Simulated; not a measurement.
Theory: DFT PBE, scalar-relativistic, plane waves, PAW. Settings: cutoff 420 eV, Γ-centred meshes spaced at most about 0.3 Å⁻¹, and about 0.25 Å⁻¹ or finer for metals (2π included), Gaussian smearing. No spin polarisation.

All energies are static (0 K, no zero-point motion).

Compare these two cells of Ga2GeSe3, each relaxed at this level.

A.

Space group I4mm (No. 107). a = 5.528 Å, b = 5.528 Å, c = 10.273 Å, α = 90.00°, β = 90.00°, γ = 90.00°
```json
{"atom": "Ga", "site": "4b", "symmetry": "2mm.", "x": "0.0000", "y": "0.5000", "z": "0.4916"}
{"atom": "Ge", "site": "2a", "symmetry": "4mm", "x": "0.0000", "y": "0.0000", "z": "0.4810"}
{"atom": "Se", "site": "2a", "symmetry": "4mm", "x": "0.0000", "y": "0.0000", "z": "0.2319"}
{"atom": "Se", "site": "4b", "symmetry": "2mm.", "x": "0.5000", "y": "0.0000", "z": "0.2409"}
```

B.

Space group P6/mmm (No. 191). a = 7.056 Å, b = 7.056 Å, c = 3.403 Å, α = 90.00°, β = 90.00°, γ = 120.00°
```json
{"atom": "Ga", "site": "2d", "symmetry": "-6m2", "x": "0.6667", "y": "0.3333", "z": "0.5000"}
{"atom": "Ge", "site": "1b", "symmetry": "6/mmm", "x": "0.0000", "y": "0.0000", "z": "0.5000"}
{"atom": "Se", "site": "3f", "symmetry": "mmm", "x": "0.5000", "y": "0.0000", "z": "0.0000"}
```

**Question.** Which is lower in energy, and by how much?

**Answer.** A is lower, by 90 meV/atom. A has space group I4mm (No. 107), 26.2 Å³/atom and no gap on its mesh; B has space group P6/mmm (No. 191), 24.5 Å³/atom and no gap. Counting Se atoms around Ga and Ge (those within 1.25 times the shortest such distance or 1.15 times the sum of covalent radii, 1.27 where that leaves under three; the shortest distance is added where it exceeds 1.18 times the sum of covalent radii), A has Ga 2, Ge 1 and B has Ga 6, Ge 12 from 3.9 Å. The lower one is the more open, so pressure narrows the difference. Even the lower one lies +0.10 eV/atom against the reference forms of the elements (uncorrected), so neither is stable at this level. In A, Ga is surrounded by 2 Se at 2.56–2.58 Å and 2 Ge at 2.77 Å; around Ge lie 1 Se at 2.56 Å and 4 Ga at 2.77 Å; Se on a site of symmetry 4mm has 1 Ge at 2.56 Å and 4 Se at 2.77 Å; 1 more site not described. In B, Ga is surrounded by 6 Se at 2.65 Å; Ge is surrounded by 2 Ge at 3.40 Å (long against covalent radii, as for large ions); Se is surrounded by 4 Ga at 2.65 Å. Both come from invented guesses. The lowest form computed isn't among them: it has space group P-4m2 (No. 115), 25.4 Å³/atom and lies 268 meV/atom below the best shown.

Cells relaxed within their symmetry can be saddle points. Some types were kept out of the candidates beforehand, so the set may lack a known form.
